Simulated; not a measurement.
Structure: an ordered 8-atom cell of Ga₄BiP₃ on the zincblende lattice (P-4m2), at its r2SCAN minimum. Space group P-4m2 (No. 115), tetragonal; a = 4.003 Å, c = 11.370 Å in the conventional setting, 22.77 Å³ an atom. P has 4 Ga at 2.40 Å; Ga has 4 P at 2.40 Å; Ga has 2 P at 2.40 Å and 2 Bi at 2.64 Å; Bi has 4 Ga at 2.64 Å.

```
P Ga Bi
1.0
     4.00283    0.00000    0.00000
     0.00000    4.00283    0.00000
     0.00000    0.00000   11.36988
P Ga Bi
3 4 1
Direct
  0.00000 0.00000 0.23221
  0.50000 0.50000 0.00000
  0.00000 0.00000 0.76779
  0.00000 0.50000 0.11583
  0.50000 0.00000 0.88417
  0.00000 0.50000 0.65205
  0.50000 0.00000 0.34795
  0.50000 0.50000 0.50000
```

3 runs of a PAW code on this cell differ in the functional (and in the settings that go with it). Levels are in eV from each run's valence top; v1 is the last filled band, c1 the first empty one.

Run A, mean stress +2.4 GPa (compression positive):
```
point     v5     v3     v1    c1    c2    c3
    Γ  -1.93  -0.65   0.00  0.05  0.59  0.74
    X  -2.28  -1.77   0.00  0.37  0.44  1.72
    M  -3.92  -3.13  -2.78  0.52  1.01  1.01
```

Run B, mean stress 0.0 GPa (compression positive):
```
point     v5     v3     v1    c1    c2    c3
    Γ  -2.04  -0.70   0.00  0.43  0.77  0.93
    X  -2.42  -1.86   0.00  0.65  0.71  1.98
    M  -4.10  -3.27  -2.91  0.71  1.23  1.23
```

Run C, mean stress +0.4 GPa (compression positive):
```
point     v5     v3     v1    c1    c2    c3
    Γ  -2.16  -0.74  -0.02  0.77  1.15  1.26
    X  -2.58  -1.97   0.00  1.00  1.07  2.43
    M  -4.32  -3.43  -3.01  0.98  1.57  1.57
```

Question: Match the runs to PBE, r2SCAN, HSE06.

Answer: A is PBE, B is r2SCAN, C is HSE06. In order of the gap: PBE 0.05, r2SCAN 0.43, HSE06 0.77 eV. The stress vanishes for r2SCAN, which relaxed the cell.

The calculation is spin-unpolarised, and the structure need not be a phase that has been made.

Spin-orbit coupling is left out; in compounds of Pb, Bi, Tl or Hg it can lower a gap by up to about 1 eV, split its edges or invert the bands.

The stress of a hybrid is loosely converged in these runs.

Gaps or overlaps of about a tenth of an eV are at the limit of these meshes: between the points read a gap can be smaller or closed.

The meshes of the hybrids are coarse, so their gaps aren't converged to the digits shown.

Wall-clock times with 8 atoms in the input: r2SCAN single point, 16 s on 2 threads; PBE band structure, 21 s on 2 threads; HSE06 single point, 37 s on one NVIDIA H100 GPU, with 2 threads; PBE relaxation, 41 s on 2 threads; r2SCAN relaxation, 46 s on 2 threads. They ran on 2 threads of AMD EPYC 7R13 (Zen 3), plus one NVIDIA H100 GPU for one of the runs. Launch command of the longest: `dft run input.yaml --threads 2 --pin off --max-ram 20275MiB --backend cpu --events-out ev --progress --plain --runs-dir out`. The times give a sense of scale, and aren't a controlled comparison. The hosts were shared, so the times are rough. The program was a development build.
